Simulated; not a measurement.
# Equation of state of LuAs

```yaml
crystal:
  lattice:
    - [0.00000, 2.84865, 2.84865]
    - [2.84865, 0.00000, 2.84865]
    - [2.84865, 2.84865, 0.00000]
  atoms:
    - { symbol: Lu, position: [0.00000, 0.00000, 0.00000] }
    - { symbol: As, position: [0.50000, 0.50000, 0.50000] }
```

The cell was built from the rocksalt type and relaxed in the same program, and has space group Fm-3m; it needn't be a known or the stable phase.

Spin–orbit coupling is left out, though it moves levels of the heavy atoms by tenths of an eV or more.

All numbers are computed: DFT, PBE, all-electron LAPW, scalar-relativistic; DFT, PBE, PAW with the program's default frozen-core files, scalar-relativistic.

For LAPW: a Γ-centred 10×10×10 k mesh, Fermi–Dirac smearing of 0.05 eV, basis error target 0.5 meV/atom, no spin polarisation. PAW takes a cutoff of 420 eV at this cell. The runs share mesh, smearing and spin set-up. Plane-wave (PAW) pressures include the program's estimate of the Pulay term.

The cell above is scaled evenly, with fractional coordinates and shape held.

```
V/V(cell)  V (Å³/atom)  P, LAPW (GPa)  P, PAW (GPa)  free energy over the lowest listed, PAW (meV/atom)
   0.9500       21.961              ?             ?                                                   ?
   0.9750       22.538           2.08          2.08                                                 3.7
   1.0000       23.116           0.01          0.00                                                 0.0
   1.0250       23.694          -1.83         -1.84                                                 3.4
   1.0500       24.272          -3.47         -3.48                                                13.0
```

(1) Fill in the row V/V(cell) = 0.9500.

(2) What do Birch–Murnaghan fits to the pressures give?

## Answers

(1) P, LAPW (GPa) = 4.43, P, PAW (GPa) = 4.42, free energy over the lowest listed, PAW (meV/atom) = 15.3.

(2) LAPW: V0 = 23.12 Å³/atom, B0 = 78 GPa, B0′ = 3.8; PAW: V0 = 23.12 Å³/atom, B0 = 78 GPa, B0′ = 3.8.

Cost: 10 timed runs behind this (inputs of 2 atoms) took 6.2 to 35 s of wall time each (median 19 s), on one thread (processor not recorded). The program was a development build.
